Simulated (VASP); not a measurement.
## CaSi2: single point with PBE

Sheet: CaSi2, a sheet with vacuum.

```xyz
3
Lattice="4.2550 0.0000 0.0000 0.0000 4.2550 0.0000 0.0000 0.0000 28.2564" Properties=species:S:1:pos:R:3 pbc="T T T"
Ca    0.0000    0.0000    8.5000
Si    2.1275    2.1275    7.4204
Si    2.1275    2.1275    9.5796
```

The cell was built by a generator and needn't be a form met in nature.

The cell isn't the ideal one: species swapped into a sheet of the CeSi2 type.

| Item | Value |
| --- | --- |
| Program | VASP 6.6.1 |
| Task | single point |
| Functional | PBE |
| Potentials or basis | VASP PAW PBE potentials, release 64 (Ca_sv, Si) |
| Cutoff | 520 eV |
| k mesh | 12 × 12 × 1 |
| Occupations | gaussian, width 0.1 eV |
| Spin | no spin polarisation |
| Dipole correction | yes |
| Further INCAR settings | ALGO = Fast; EDIFF = 1e-07; NBANDS = 16 |

```
Largest force                   : 0.022 eV/Å
Band gap on the k mesh          : none (metal or under the smearing width)
Work function of the upper face : 4.85 eV
Work function of the lower face : 4.85 eV
```

Forces in eV/Å, atoms in the order of the input:
```
Ca   0.000  0.000  0.000
Si   0.000  0.000 -0.022
Si   0.000  0.000  0.022
```

Levels at points of the mesh, in eV from the Fermi level:
```tsv
k point	band 5	band 6	band 7	band 8	band 9	band 10	band 11	band 12	band 13	band 14
(0.00, 0.00, 0.00)	-8.84	-4.82	-1.05	-0.22	-0.22	1.25	1.79	1.79	3.05	3.15
(0.50, 0.00, 0.00)	-8.27	-4.45	-3.12	-0.84	-0.38	0.22	2.52	3.20	3.29	3.36
(0.50, 0.50, 0.00)	-8.14	-3.84	-2.12	-2.12	-0.02	-0.02	0.01	2.20	3.79	4.41
```

It took 3.3 min on 1 thread of Intel(R) Xeon(R) 6975P-C (Granite Rapids), with other jobs on the host, peak memory 0.61 GiB.
